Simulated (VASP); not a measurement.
# TiO (P4/mmm) in VASP: further runs

One crystal, TiO, is run at these levels: BLYP, AM05, PW91; tasks: relaxation of cell and atoms.

All numbers are computed with VASP 6.6.1; they aren't measurements. Logs are shortened: lines on timing, memory, paths and dates and some standing lists are left out, and cuts for length are marked.

## (1) Starting point

Symmetry: P4/mmm, No. 123, tetragonal system. Conventional cell: a = 3.009 Å, b = 3.009 Å, c = 3.680 Å, α = 90.00°, β = 90.00°, γ = 90.00°. Ti (site symmetry 4/mmm) is surrounded by 2 O at 1.84 Å. O (site symmetry 4/mmm) is surrounded by 2 Ti at 1.84 Å.

The cell was built by a generator and needn't be a form met in nature.

## (2) Relaxation of cell and atoms, BLYP

INCAR reads:

```
PREC     = Accurate       # precision mode
ENCUT    = 600            # plane-wave cutoff, eV
EDIFF    = 1E-6           # SCF threshold, eV
ISMEAR   = -1             # smearing method
SIGMA    = 0.05           # smearing width, eV
LREAL    = F              # projectors in reciprocal space
LASPH    = T              # aspherical terms in the spheres
NELM     = 60             # most SCF steps
ALGO     = Normal         # electronic algorithm
ISIF     = 3              # what is computed and relaxed
LWAVE    = F              # write WAVECAR
LCHARG   = F              # write CHGCAR
GGA      = B5             # functional
ALDAX    = 1.0          
AGGAX    = 1.0          
AGGAC    = 1.0          
ALDAC    = 0.0          
IBRION   = 2              # ionic algorithm
NSW      = 40             # ionic steps
EDIFFG   = -0.01          # ionic threshold
```

KPOINTS reads:

```
regular mesh
0
Gamma
  9 9 7
```

POSCAR reads:

```
TiO
1.0
    3.0093900000      0.0000000000      0.0000000000
    0.0000000000      3.0093900000      0.0000000000
    0.0000000000      0.0000000000      3.6804200000
Ti O
1 1
Direct
    0.0000000000      0.0000000000      0.0000000000
    0.0000000000      0.0000000000      0.5000000000
```

Potentials or basis: VASP PAW PBE potentials, release 64 (Ti_sv, O).

On the command line:

```bash
$ cat potpaw_PBE.64/Ti_sv/POTCAR potpaw_PBE.64/O/POTCAR > POTCAR
$ mpirun -np 1 vasp_std > vasp.out
```

OUTCAR:

```text
PREC = Accurate
   ENCUT = 600
   EDIFF = 1E-6
   ISMEAR = -1
   LREAL = F
   LASPH = T
   NELM = 60
   ISIF = 3
   GGA = B5
   IBRION = 2
   NSW = 40
   EDIFFG = -0.01

 ion  position               nearest neighbor table
   1  0.000  0.000  0.000-   2 1.84   2 1.84
   2  0.000  0.000  0.500-   1 1.84   1 1.84

  LATTYP: Found a simple tetragonal cell.
 ALAT       =     3.0093900000
 C/A-ratio  =     1.2229787432

  Lattice vectors:

 A1 = (   3.0093900000,   0.0000000000,   0.0000000000)
 A2 = (   0.0000000000,   3.0093900000,   0.0000000000)
 A3 = (   0.0000000000,   0.0000000000,   3.6804200000)

Analysis of symmetry for initial positions (statically):
=====================================================================
 Subroutine PRICEL returns:
 Original cell was already a primitive cell.

 Routine SETGRP: Setting up the symmetry group for a
 simple tetragonal supercell.

 Subroutine GETGRP returns: Found 16 space group operations
 (whereof 16 operations were pure point group operations)
 out of a pool of 16 trial point group operations.

The static configuration has the point symmetry D_4h.

Analysis of symmetry for dynamics (positions and initial velocities):
=====================================================================
 Subroutine PRICEL returns:
 Original cell was already a primitive cell.

 Routine SETGRP: Setting up the symmetry group for a
 simple tetragonal supercell.

 Subroutine GETGRP returns: Found 16 space group operations
 (whereof 16 operations were pure point group operations)
 out of a pool of 16 trial point group operations.

The dynamic configuration has the point symmetry D_4h.

 Subroutine INISYM returns: Found 16 space group operations
 (whereof 16 operations are pure point group operations),
 and found     1 'primitive' translations

----------------------------------------------------------------------------------------

                                     Primitive cell

  volume of cell :      33.3315

  direct lattice vectors                    reciprocal lattice vectors
     3.009390000  0.000000000  0.000000000     0.332293255  0.000000000  0.000000000
     0.000000000  3.009390000  0.000000000     0.000000000  0.332293255  0.000000000
     0.000000000  0.000000000  3.680420000     0.000000000  0.000000000  0.271708120

  length of vectors
     3.009390000  3.009390000  3.680420000     0.332293255  0.332293255  0.271708120

  position of ions in fractional coordinates (direct lattice)
     0.000000000  0.000000000  0.000000000
     0.000000000  0.000000000  0.500000000

  ion indices of the primitive-cell ions
   primitive index   ion index
                 1           1
                 2           2

----------------------------------------------------------------------------------------

 KPOINTS: regular mesh

Automatic generation of k-mesh.
 Grid dimensions read from file:
 generate k-points for:    9    9    7

 Generating k-lattice:

  Cartesian coordinates                     Fractional coordinates (reciprocal lattice)
     0.036921473  0.000000000  0.000000000     0.111111111  0.000000000  0.000000000
     0.000000000  0.036921473  0.000000000     0.000000000  0.111111111  0.000000000
     0.000000000  0.000000000  0.038815446     0.000000000  0.000000000  0.142857143

  Length of vectors
     0.036921473  0.036921473  0.038815446

  Shift w.r.t. Gamma in fractional coordinates (k-lattice)
     0.000000000  0.000000000  0.000000000

 Subroutine IBZKPT returns following result:
 ===========================================

 Found     60 irreducible k-points:

 Following reciprocal coordinates:
            Coordinates               Weight
  0.000000  0.000000  0.000000      1.000000
  0.111111  0.000000  0.000000      4.000000
  0.222222  0.000000  0.000000      4.000000
  0.333333  0.000000  0.000000      4.000000
  0.444444  0.000000  0.000000      4.000000
  0.111111  0.111111  0.000000      4.000000
[... 16 lines left out ...]
  0.333333  0.111111  0.142857     16.000000
  0.444444  0.111111  0.142857     16.000000
 [... further k-points ...]
   k-points           NKPTS =     60   k-points in BZ     NKDIM =     60   number of bands    NBANDS=     13
   number of dos      NEDOS =    301   number of ions     NIONS =      2
   total plane-waves  NPLWV =  17280
   dimension x,y,z NGX =    24 NGY =   24 NGZ =   30
   dimension x,y,z NGXF=    48 NGYF=   48 NGZF=   60
   ions per type =               1   1
   NGX,Y,Z   is equivalent  to a cutoff of  13.26, 13.26, 13.55 a.u.
   NGXF,Y,Z  is equivalent  to a cutoff of  26.52, 26.52, 27.10 a.u.
 SYSTEM =  unknown system
   PREC   = accura    normal or accurate (medium, high low for compatibility)
   ISTART =      0    job   : 0-new  1-cont  2-samecut
   ICHARG =      2    charge: 1-file 2-atom 10-const
   ISPIN  =      1    spin polarized calculation?
   LNONCOLLINEAR =      F non collinear calculations
   LSORBIT =      F    spin-orbit coupling
   LASPH  =      T    aspherical Exc in radial PAW
   ENCUT  =  600.0 eV  44.10 Ry    6.64 a.u.   6.01  6.01  7.35*2*pi/ulx,y,z
   NELM   =     60;   NELMIN=  2; NELMDL= -5     # of ELM steps
   EDIFF  = 0.1E-05   stopping-criterion for ELM
   LREAL  =      F    real-space projection
   EDIFFG = -.1E-01   stopping-criterion for IOM
   NSW    =     40    number of steps for IOM
   IBRION =      2    ionic relax: 0-MD 1-quasi-New 2-CG
   NFREE  =      1    steps in history (QN), initial steepest desc. (CG)
   ISIF   =      3    stress and relaxation
   ISYM   =      2    0-nonsym 1-usesym 2-fastsym
   POTIM  = 0.5000    time-step for ionic-motion
   TEBEG  =    0.0;   TEEND  =   0.0 temperature during run
   PSTRESS=    0.0 pullay stress
   NELECT =      18.0000    total number of electrons
   NUPDOWN=      -1.0000    fix difference up-down
   EMIN   =  10.00;   EMAX   =-10.00  energy-range for DOS
   EFERMI =   0.00;   METHOD = LEGACY
   ISMEAR =    -1;   SIGMA  =   0.05  broadening in eV -4-tet -1-fermi 0-gaus
   EFERMI_NEDOS =   21; number of points for ismear=-14 and -15
   IALGO  =     38    algorithm
   IMIX   =      4    mixing-type and parameters
     AMIX     =   0.40;   BMIX     =  1.00
     AMIX_MAG =   1.60;   BMIX_MAG =  1.00
  volume/ion in A,a.u.               =      16.67       112.47
  Fermi-wavevector in a.u.,A,eV,Ry     =   1.333156  2.519299 24.181692  1.777304
  Thomas-Fermi vector in A             =   2.462036
   LORBIT       =      0    0 simple, 1 ext, 2 COOP (PROOUT), +10 PAW based schemes
   GGA     = B5    functional components
   LHFCALC =     F    Hartree Fock is set to
   AEXX    =    0.0000 exact exchange contribution
   IVDW    =     0    specifies the selected vdW correction
   LEPSILON=     F    determine dielectric tensor
   LRPA    =     F    only Hartree local field effects (RPA)
 conjugate gradient relaxation of ions
 non-spin polarized calculation
  energy-cutoff  :      600.00
  volume of cell :       33.33
 maximum number of plane-waves:      1128
   NGX = 13   NGY = 13   NGZ = 15

--------------------------------------- Ionic step        1  -------------------------------------------

 number of electron      17.9999994 magnetization

 Free energy of the ion-electron system (eV)
  ---------------------------------------------------
  ext. energy  EPLUGINS =         0.00000000
  ---------------------------------------------------
  free energy    TOTEN  =       -14.96844781 eV

  energy without entropy =      -14.95328926  energy(sigma->0) =      -14.96086853

------------------------ aborting loop because EDIFF is reached ----------------------------------------

  FORCE on cell =-STRESS in cart. coord.  units (eV):
  Direction    XX          YY          ZZ          XY          YZ          ZX
  --------------------------------------------------------------------------------------
  -------------------------------------------------------------------------------------
  Total        0.4116864      0.4116864      1.4889125      0.0000000      0.0000000      0.0000000
  in kB       19.7889518     19.7889518     71.5690806      0.0000000      0.0000000      0.0000000
  external PRESSURE =      37.0489947 kB  Pullay stress =       0.0000000 kB

 VOLUME and BASIS-vectors are now :
 -----------------------------------------------------------------------------
  energy-cutoff  :      600.00
  volume of cell :       33.33
      direct lattice vectors                 reciprocal lattice vectors
     3.009390000  0.000000000  0.000000000     0.332293255  0.000000000  0.000000000
     0.000000000  3.009390000  0.000000000     0.000000000  0.332293255  0.000000000
     0.000000000  0.000000000  3.680420000     0.000000000  0.000000000  0.271708120
[... 217 lines left out ...]
 POSITION                                       TOTAL-FORCE (eV/Angst)
 -----------------------------------------------------------------------------------
      0.00000      0.00000      0.00000         0.000000     -0.000000      0.000000
     -0.00000      0.00000      1.85511        -0.000000      0.000000      0.000000
 -----------------------------------------------------------------------------------
    total drift:                                0.000000     -0.000000      0.000000

  FREE ENERGIE OF THE ION-ELECTRON SYSTEM (eV)
  ---------------------------------------------------
  free  energy   TOTEN  =       -14.9830367442 eV

  energy  without entropy=      -14.9673751132  energy(sigma->0) =      -14.97520593

--------------------------------------- Ionic step        8  -------------------------------------------

 number of electron      18.0000009 magnetization

 Free energy of the ion-electron system (eV)
  ---------------------------------------------------
  ext. energy  EPLUGINS =         0.00000000
  ---------------------------------------------------
  free energy    TOTEN  =       -14.98303226 eV

  energy without entropy =      -14.96739921  energy(sigma->0) =      -14.97521574

 E-fermi :   3.7897     XC(G=0):  -9.0487

 val. band max:        3.7355366432   @ k =   0.3333   0.2222   0.4286
 cond. band min:       3.8061211722   @ k =   0.2222   0.0000   0.4286
 fundamental gap:      0.0705845289
 Fermi energy:         3.7896527153

 k-point     1 :       0.0000    0.0000    0.0000
  band No.  band energies     occupation
      1     -53.2167      2.00000
      2     -29.6344      2.00000
      3     -29.5207      2.00000
      4     -29.5207      2.00000
      5     -14.3231      2.00000
      6       1.0664      2.00000
      7       1.2606      2.00000
      8       1.8994      2.00000
      9       1.8994      2.00000
     10       3.2027      1.99998
     11       5.6302      0.00000
     12       5.6302      0.00000
     13       5.9120      0.00000

 k-point     2 :       0.1111    0.0000    0.0000
  band No.  band energies     occupation
      1     -53.2143      2.00000
      2     -29.6321      2.00000
      3     -29.5445      2.00000
      4     -29.5188      2.00000
      5     -14.2963      2.00000
      6       1.0411      2.00000
      7       1.0910      2.00000
      8       1.9188      2.00000
      9       2.1071      2.00000
     10       3.3889      1.99934
     11       5.4718      0.00000
[... 339 lines left out ...]
 k-point    24 :       0.4444    0.1111    0.1429
  band No.  band energies     occupation
      1     -53.1938      2.00000
      2     -29.7116      2.00000
      3     -29.6383      2.00000
      4     -29.5266      2.00000
      5     -13.8869      2.00000
      6      -0.2558      2.00000
      7       0.5793      2.00000
      8       1.5534      2.00000
      9       3.5033      1.99351
     10       4.5017      0.00000
     11       4.9700      0.00000
     12       6.0098      0.00000
     13       6.7886      0.00000

 [... further k-points ...]

------------------------ aborting loop because EDIFF is reached ----------------------------------------

  FORCE on cell =-STRESS in cart. coord.  units (eV):
  Direction    XX          YY          ZZ          XY          YZ          ZX
  --------------------------------------------------------------------------------------
  -------------------------------------------------------------------------------------
  Total        0.0082891      0.0082891      0.0119785      0.0000000      0.0000000     -0.0000000
  in kB        0.3794566      0.3794566      0.5483491      0.0000000      0.0000000     -0.0000000
  external PRESSURE =       0.4357541 kB  Pullay stress =       0.0000000 kB

 VOLUME and BASIS-vectors are now :
 -----------------------------------------------------------------------------
  energy-cutoff  :      600.00
  volume of cell :       35.00
      direct lattice vectors                 reciprocal lattice vectors
     3.071257421  0.000000000  0.000000000     0.325599539  0.000000000  0.000000000
     0.000000000  3.071257421 -0.000000000     0.000000000  0.325599539 -0.000000000
    -0.000000000  0.000000000  3.710409402     0.000000000  0.000000000  0.269512038

 POSITION                                       TOTAL-FORCE (eV/Angst)
 -----------------------------------------------------------------------------------
      0.00000      0.00000      0.00000         0.000000     -0.000000      0.000000
     -0.00000      0.00000      1.85520        -0.000000      0.000000      0.000000
 -----------------------------------------------------------------------------------
    total drift:                               -0.000000      0.000000      0.000000

  FREE ENERGIE OF THE ION-ELECTRON SYSTEM (eV)
  ---------------------------------------------------
  free  energy   TOTEN  =       -14.9830322580 eV

  energy  without entropy=      -14.9673992134  energy(sigma->0) =      -14.97521574

 reached required accuracy - stopping structural energy minimisation
```

Run time: 75 s. Hardware: 1 thread of Intel Xeon 6975P-C (Granite Rapids), shared host; peak memory 0.17 GiB.

What came out:

* Free energy: -14.9830 eV
* Relaxed volume: 17.50 Å³/atom
* Relaxed cell: a = 3.071 Å, b = 3.071 Å, c = 3.710 Å, α = 90.00°, β = 90.00°, γ = 90.00°
* Space group after relaxing (to 0.05 Å): P4/mmm (No. 123)
* Energy gained by relaxing: 7.3 meV/atom
* Ionic steps: 8
* Pressure after relaxing: 0.0 GPa
* Band gap on the k mesh: none (metal or under the smearing width)

Step by step:
```tsv
step	energy change (eV)	largest force (eV/Å)	pressure (GPa)	volume (Å³)
1	0.0000	0.0000	3.70	33.33
2	0.0524	0.0000	-6.23	35.22
3	-0.0077	0.0000	0.75	33.82
4	-0.0077	0.0000	0.79	33.80
5	-0.0126	0.0000	0.52	34.37
6	-0.0145	0.0000	-0.02	35.17
7	-0.0146	0.0000	0.00	35.07
8	-0.0146	0.0000	0.04	35.00
```

Final structure:
```
Ti O
1.0
     3.07126    0.00000    0.00000
     0.00000    3.07126    0.00000
     0.00000    0.00000    3.71041
Ti O
1 1
Direct
  0.00000 0.00000 0.00000
  0.00000 0.00000 0.50000
```

Levels at points of the mesh, in eV from the Fermi level:
| k point | band 6 | band 7 | band 8 | band 9 | band 10 | band 11 | band 12 | band 13 |
| --- | --- | --- | --- | --- | --- | --- | --- | --- |
| (0.00, 0.00, 0.00) | -2.72 | -2.53 | -1.89 | -1.89 | -0.59 | 1.84 | 1.84 | 2.12 |

Caveat: the PAW data sets were made with another functional, which shifts forces and pressure a little; semilocal functionals often make such compounds metallic where correlation or magnetic order opens a gap, which also shifts bond lengths.

(Continued in part 2 of 2.)
